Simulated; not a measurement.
**SnGe: a single-point run**

Aim: a sound single-point run of SnGe. The structure is shown as the input types it. The cell is built on a prototype (zincblende) and needn't be the phase found in nature.

Method: density functional or hybrid calculation with the settings of its input, plane waves (as first typed).

5 further runs of the same task are left out: 5 that didn't finish.

### 1 The system as given

Symmetry: F-43m, No. 216, cubic system. Conventional cell: a = 6.131 Å, b = 6.131 Å, c = 6.131 Å, α = 90.00°, β = 90.00°, γ = 90.00°. Sn (site symmetry -43m) is surrounded by 4 Ge at 2.65 Å. Around Ge (site symmetry -43m) lie 4 Sn at 2.65 Å.

Structure file:

```
Sn Ge
1.0
     0.00000    3.06559    3.06559
     3.06559    0.00000    3.06559
     3.06559    3.06559    0.00000
Sn Ge
1 1
Direct
  0.00000 0.00000 0.00000
  0.25000 0.25000 0.25000
```

### 2 The run

input.yaml

```yaml
crystal:
  lattice:
    - [0.0, 3.065589199, 3.065589199]
    - [3.065589199, 0.0, 3.065589199]
    - [3.065589199, 3.065589199, 0.0]
  atoms:
    - { symbol: Sn, position: [0.0, 0.0, 0.0] }
    - { symbol: Ge, position: [0.25, 0.25, 0.25] }
kpoints:
  mp_grid: { grid: [2, 4, 6] }
hamiltonian:
  xc: pbe
scf:
  occupations: { method: fermi_dirac, width: 0.02 }
  n_extra_bands: 4
output:
  forces: true
  stress: true
  eigenvalues: true
```

On the command line:

```bash
> dft run input.yaml --threads 4 --pin off --max-ram 3686MiB --backend cpu --events-out ev --progress --plain --runs-dir out
```

**Question.** How will this run end, and is anything wrong with its input?

The program finished normally, with warnings (symmetry narrowed by mesh). Its log warns: «crystal.symmetry: narrowed to the stabiliser of the k-point mesh — unitary ops 24 → 2; excluded 22 operations that carry a point of the 2×4×6 mesh (shift [0, 0 ...»

Look at the input: kpoints.mp_grid.grid is [2, 4, 6]. The mesh has lower symmetry than the crystal, so equivalent directions are sampled differently.

The test: set kpoints.mp_grid.grid to [6, 6, 6].

Of two timed runs behind this (inputs of 2 atoms), the shorter took 0.68 s of wall time and the longer 0.7 s, on 4 threads (processor not recorded). Among them: PBE single point, 0.7 s. The program was a development build.
